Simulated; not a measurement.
**SnCl2: the cell at several levels of theory**

One table from this session's results is given with a row withheld; the runs are named, their logs left out.

Code: an electronic-structure code. PAW datasets, plane waves, zero pressure. Values at 0 K without nuclear motion; spin polarisation is off, and the phase may be a hypothetical one.

### The structure to begin with

In-plane lattice: a = 3.128 Å, b = 3.128 Å, γ = 120.0°; thickness between the outer nuclei 3.05 Å. Near Sn stand 6 Cl at 2.37 Å; near Cl stand 3 Sn at 2.37 Å.

Structure file:

```xyz
3
Lattice="3.1282 0.0000 0.0000 -1.5641 2.7091 0.0000 0.0000 0.0000 18.0000" Properties=species:S:1:pos:R:3 pbc="T T F"
Sn    0.0000    1.8061    9.0000
Cl    1.5641    0.9030   10.5271
Cl    1.5641    0.9030    7.4729
```
Two periodic directions, a and b.

Set-up of the first run:

Contents of input.yaml:

```yaml
crystal:
  lattice:
    - [3.1281878, 0.0, 0.0]
    - [-1.5640939, 2.7090901026, 0.0]
    - [0.0, 0.0, 18.0]
  atoms:
    - { symbol: Sn, position: [0.3333333333, 0.6666666667, 0.5] }
    - { symbol: Cl, position: [0.6666666667, 0.3333333333, 0.5848414889] }
    - { symbol: Cl, position: [0.6666666667, 0.3333333333, 0.4151585111] }
  periodic: [true, true, false]
kpoints:
  mp_grid: { grid: [12, 12, 1] }
hamiltonian:
  xc: pbe
scf:
  occupations: { method: fermi_dirac, width: 0.02 }
relax:
  f_tol: 0.005
  cell: {}
```

Steps of the session up to this table: PBE: cell and atoms; Relaxing with r2SCAN; PBEsol: cell and atoms; Relaxing with LDA; HSE06: cell and atoms.

One of the session's tables, all rows but one given; the rest of the session is left out.

| level | a (Å) | area (Å²/atom) |
| --- | --- | --- |
| PBE | 4.094 | 4.839 |
| r2SCAN | 4.038 | 4.707 |
| PBEsol | 3.999 | 4.618 |
| LDA | 3.932 | 4.463 |
| HSE06 | ? | ? |

Estimate the missing values for HSE06.

The run gave: a (Å): 4.080; area (Å²/atom): 4.805. In the column «a (Å)» it lies between r2SCAN (4.038) and PBE (4.094).

The area runs from LDA (least) to PBE (most), a spread of 8.4 %, or 4.1 % in length if all axes shared it alike. The meshes differ: PBE 12×12×1, r2SCAN 6×6×1, PBEsol 6×6×1, LDA 6×6×1, HSE06 6×6×1.

Limits of these values: Warnings in the runs' records: band table not solved further, slab cell height set.

Wall times with 3 atoms in the input: PBEsol relaxation, 11 s; r2SCAN relaxation, 12 s; LDA relaxation, 16 s; PBE relaxation, 17 s; HSE06 relaxation, 2 min. They ran on one NVIDIA H100 GPU, with 2 threads of AMD EPYC 7R13 (Zen 3). This isn't a like-for-like benchmark. The hosts were shared, so the times are rough. The program was a development build.
